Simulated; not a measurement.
**Sb started on a Pb site in rocksalt PbS, 64 atoms, charge +2**

All numbers come from an electronic-structure code (PAW, plane waves, no spin–orbit coupling) at the single k point (¼, ¼, ¼) without its symmetry partners. The atoms were relaxed with PBEsol in a fixed cell; other functionals are single points on those atoms unless said otherwise. The valence top and gap of the host come from its small cell on a dense mesh, with the band extrema sought between the mesh points, lined up by the mean potential, PBEsol gap 0.19 eV, r²SCAN gap 0.55 eV. The charge correction uses an assumed dielectric constant of 170.

Cell: a = 11.800 Å, b = 11.800 Å, c = 11.800 Å, α = 90.00°, β = 90.00°, γ = 90.00°.

Nearest atoms after relaxation, from the placed atom (for vacancies from the middle of the vacant sites): S at 2.79 Å, S at 2.80 Å, S at 2.80 Å, S at 2.82 Å, S at 2.82 Å, S at 2.83 Å.

Chemical potentials μ are those of reference phases of the elements at zero temperature by the same functional (the usual solids, diamond for C, grey Sn, and the molecules H2, N2, O2, F2, Cl2, Br2 and S8).

```
functional  E(defect) − E(host) − Σ nμ + q·E_VBM (eV)  monopole (eV)  alignment (eV)  formation energy at E_F = VBM (eV)  moment (μB)             wall time, shared host
    PBEsol                                       1.43           0.04            0.02                                1.49          0.0  11 s on NVIDIA GB300 (relaxation)
    r²SCAN                                       1.66           0.04            0.02                                1.72          0.7               15 s on NVIDIA GB300
```

Question: How does the monopole term follow by hand for this cubic cell?

Answer: q²·α·e²/(4πε₀)/(2εL) with the Madelung constant α = 2.837 and e²/4πε₀ = 14.40 eV·Å: 4 × 2.837 × 14.40 / (2 × 170 × 11.800) = 0.04 eV.

The charge may sit partly in a band of the host, at the cell's one k point and not at the band edge; then the formation energy is too high and the charge correction doesn't apply as it stands.

All elements are taken at their own reference at once; growth conditions shift these energies, within the limits that competing phases set.

One k point and a cell of this size can leave errors of several tenths of an eV in such numbers.
